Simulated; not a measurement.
## Calculated Ga-69 nuclear quadrupole resonance for GaAsO4

Cell: a computed structure from the Materials Project (it need not be an observed phase), ions relaxed with PBE at fixed cell.

Space group P3_121 (No. 152); a = 4.9859, c = 11.4627 Å, γ = 120.00°.

| site | Wyckoff | site symmetry | x | y | z |
| --- | --- | --- | --- | --- | --- |
| Ga | 3a | .2. | 0.4481 | 0.0000 | 0.3333 |
| As | 3b | .2. | 0.4460 | 0.0000 | 0.8333 |
| O7 | 6c | 1 | 0.3005 | 0.3914 | 0.1304 |
| O13 | 6c | 1 | 0.3923 | 0.3224 | 0.3811 |

One atom of each set is listed.

Level of theory: DFT, r2SCAN, plane waves and PAW, scalar-relativistic, 500 eV cutoff, Γ-centred 5×5×2 k-points, Fermi–Dirac smearing 0.02 eV.

Ga-69: I = 3/2, Q = 171.0 mb (year-2017 value). Static lattice, zero field.

Task: At which frequencies do the Ga-69 NQR lines lie?

Result: For I = 3/2 there is one line, ν = (|C_Q|/2)(1 + η²/3)^½.

| site | atoms | V_zz (10²¹ V/m²) | C_Q (MHz) | η | line frequencies (MHz) |
| --- | --- | --- | --- | --- | --- |
| Ga | 3 | -2.19 | -9.06 | 0.45 | 4.68 |

Task: And for 71Ga (I = 3/2, Q = 107.0 mb) on Ga?

Result: C_Q scales with Q to -5.67 MHz, with lines at 2.93 MHz.

The largest force is 0.6 eV/Å, so the atoms aren't at the calculated equilibrium and relaxing them would move these values.

The run took 51 s of wall time (50 s of CPU time) and 1.2 GiB at its peak, on 1 thread of Intel Xeon Platinum 8375C CPU @ 2.90GHz (Ice Lake) (x86_64; 32 cores open to the job, memory cap 2.5 GiB, no GPU), a shared host with a load of 0.3 a core.
